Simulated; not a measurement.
BeI2, CdCl2 type, relaxed with r2SCAN+rVV10: it is trigonal, R-3m (No. 166); conventional cell a = 3.834 Å, c = 20.027 Å, 28.33 Å³ an atom. Be is surrounded by 6 I at 2.68 Å; I is surrounded by 3 Be at 2.68 Å. One-shot G0W0@PBE in a plane-wave code on a 4×4×4 mesh (contour deformation, no spin-orbit coupling), from a PBE gap of 2.270 eV over the mesh points (the G0W0 gap is indirect on the mesh); the number N of bands summed and the screening cutoff rise together. Spin-unpolarised throughout. Whether this structure exists isn't addressed.

| N | cutoff (eV) | 1000/N | G0W0 gap (eV) |
| --- | --- | --- | --- |
| 156 | 80 | 6.410 | 3.260 |
| 337 | 140 | 2.967 | 3.418 |

**Question.** Lay a straight line in 1000/N through these rows.

**Answer.** The slope is -0.0459 eV per unit of 1000/N and the intercept 3.554 eV.

**Question.** Predict the gap at N = 605 (210 eV).

**Answer.** 3.554 + (-0.0459) × 1.653 = 3.478 eV; the run gives 3.489 eV, +0.011 eV from the line.

**Question.** With that run's result added, what limit do the last two rows suggest?

**Answer.** Their slope is (3.489 − 3.418)/(1.653 − 2.967) = -0.0540, which meets 1/N = 0 at 3.58 eV, against 3.554 eV from the first line. The slope steepens, so 1/N isn't yet asymptotic and the true limit probably lies higher still; the k mesh isn't extrapolated.

No spin-orbit coupling is included; it can move band edges with weight on the heavy atoms by tenths of an eV.

Run times: 3 timed runs behind this (inputs of 3 atoms) needed 82 s to 17 min of wall time each, on 2 threads of Arm Neoverse V1. Launch command: `dft run input.yaml --threads 2 --pin off --max-ram 3686MiB --backend cpu --events-out ev --progress --plain --runs-dir out`. The hosts were shared, and the program was a development build.
